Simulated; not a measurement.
**LaTe, all-electron reference calculation**

Cell: model LaTe in an hcp lattice with alternating layers, strained and with atoms displaced.

PBE, plane waves with cell-specific all-electron datasets, no frozen core, scalar relativity, no spin–orbit coupling, Dirac core shells, point nuclei. Brillouin zone: 3×3×1 Γ-centred, Fermi–Dirac smearing of 0.15 eV; a denser mesh would shift the values. In metals such a mesh can move stress, forces and moments by their own size. Spin-restricted. The cell's electron count is odd, so a run with spin could end lower.

```
La Te
1.0
     3.43078   -0.00508   -0.04773
    -1.71979    3.00041   -0.04568
    -0.07794   -0.13113    5.60786
La Te
1 1
Direct
  0.91274 0.05092 0.67731
  0.06339 0.49923 0.30987
```

Forces (eV/Å): La1 (0.231, -3.579, 6.880); Te2 (-0.231, 3.579, -6.880).

Stress xx yy zz yz xz xy in GPa, positive in compression: 19.89 19.24 23.73 -16.54 0.97 -7.42.

```yaml
Pressure: 20.95 GPa
Largest_force: 7.759 eV/Å
```

**LaTe, all-electron reference calculation**

System: LaTe placed on the sites of an hcp lattice with alternating layers (a generated, not necessarily known, phase), then sheared and rattled, one atom being moved towards a neighbour.

Method as above, mesh 3×3×1, Γ-centred. No spin polarisation. The cell's electron count is odd, so a run with spin could end lower.

Extended XYZ with forces in eV/Å (pressure in GPa):

```xyz
2
Lattice="3.3784 0.0577 -0.0445 -1.6393 2.9163 -0.0537 -0.0727 -0.1432 5.4018" Properties=species:S:1:pos:R:3:forces:R:3 pbc="T T T" pressure=18.58
La    0.0713    2.4194    4.3659   -0.5143   -2.4363   -5.8825
Te    0.0370    3.9756    6.4513    0.5143    2.4363    5.8825
```

Stress xx yy zz yz xz xy in GPa, positive in compression: 21.04 16.61 18.10 15.09 3.03 -0.74.
